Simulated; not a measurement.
## Structure optimisation: tin, simple cubic

The calculation used DFT, PBEsol, plane waves (420 eV) with PAW, scalar-relativistic. (PAW data from PBE, frozen cores regenerated.)

k-point mesh 10×10×10, Fermi-Dirac smearing 0.1 eV, no spin polarisation. Cell and atoms relax.

Starting structure:

```
Sn
1.0
     3.11679    0.00000    0.00000
     0.00000    3.11679    0.00000
     0.00000    0.00000    3.11679
Sn
1
Direct
  0.00000 0.00000 0.00000
```

Task: What cell does the relaxation end in?

Result: Pm-3m with a = 3.029 Å; 27.79 Å³ per atom against 30.28 at the start (-8.2 %).

Task: How much energy does the relaxation gain?

Result: 32.8 meV per atom.

Path of the relaxation (the plane waves are chosen anew near the end, which can shift the energy a little):

```
step  E − E(final) (meV/atom)  V (Å³/atom)  P (GPa)  max force (eV/Å)
   0                    32.82       30.278    -3.87             0.000
   1                     0.93       27.315     0.98             0.000
   2                    -0.33       27.867    -0.17             0.000
   3                    -0.39       27.785    -0.01             0.000
   4                     0.00       27.785    -0.01             0.000
```

Cost: the PBEsol relaxation behind this took 2.9 s of wall time on 2 threads (processor not recorded). The program was a development build.
